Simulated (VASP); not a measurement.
A run of VASP 6.6.1:

Contents of INCAR:

```
ALGO     = Fast           # electronic algorithm
EDIFF    = 1E-7           # SCF threshold, eV
ENCUT    = 520            # plane-wave cutoff, eV
GGA      = PE             # functional
ISIF     = 2              # what is computed and relaxed
ISMEAR   = -1             # smearing method
LASPH    = T              # aspherical terms in the spheres
LCHARG   = F              # write CHGCAR
LREAL    = F              # projectors in reciprocal space
LWAVE    = F              # write WAVECAR
NBANDS   = 12             # bands
NELM     = 100            # most SCF steps
PREC     = Accurate       # precision mode
SIGMA    = 0.02           # smearing width, eV
```

KPOINTS

```
k-points
0
Gamma
  8 8 8
```

Contents of POSCAR:

```
LiBr
1.0
    0.0000000000      2.9234088833      2.9234088833
    2.8778037047      0.0000000000      2.9234088833
    2.8778037047      2.9234088833      0.0000000000
Li Br
1 1
Direct
    0.0000000000      0.0000000000      0.0000000000
    0.2500000000      0.2500000000      0.2500000000
```

Potentials or basis: VASP PAW PBE potentials, release 64 (Li_sv, Br).

Command:

```sh
$ cat potpaw_PBE.64/Li_sv/POTCAR potpaw_PBE.64/Br/POTCAR > POTCAR
$ mpirun -np 1 vasp_std > vasp.out
```

Hardware: 1 thread of AMD EPYC 7R13 Processor (Zen 3), with other jobs on the host.

Question: How long does it take, and how much memory?

Answer: Run time: 58 s on 1 thread of AMD EPYC 7R13 Processor (Zen 3) (shared host), peak memory 0.16 GiB. Counts: scf iterations 19, k points 59.
